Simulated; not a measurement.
Here is a calculation.

input

```
crystal:
  lattice:
    - [3.66317621, 0.0, 0.0]
    - [0.0, 3.66317621, 0.0]
    - [0.0, 0.0, 3.66317621]
  atoms:
    - { symbol: Sn, position: [0.0, 0.0, 0.0] }
    - { symbol: S, position: [0.5, 0.5, 0.5] }
hamiltonian:
  xc: { exchange: pbe, correlation: pbe, exx: { coeff: 0.2, omega: 0.2 } }
  pseudopotentials: { kind: paw }
kpoints:
  mp_grid: { grid: [4, 4, 4] }
scf:
  occupations: { method: fermi_dirac, width: 0.05 }
output:
  forces: true
  stress: true
  eigenvalues: true
```

**Question.** Estimate the pressure.

**Answer.** -5.8 GPa.

**Question.** What does it give for the band gap on the k mesh?

**Answer.** None (metal or under the smearing width).

Caveat: the k mesh is coarse (spacing up to 0.43 Å⁻¹), so the values aren't converged, least of all with exact exchange; the PAW data sets come from PBE, with cores solved anew for the run's functional, which leaves a small shift of forces and pressure; the thresholds are loose for stress.

Run time: a run of the calculation behind this (2 atoms in its input) took 16 s of wall time on 2 threads of Intel Xeon Platinum 8259CL (Skylake/Cascade Lake), with a peak memory of 0.74 GiB. The host was shared, and the program was a development build.
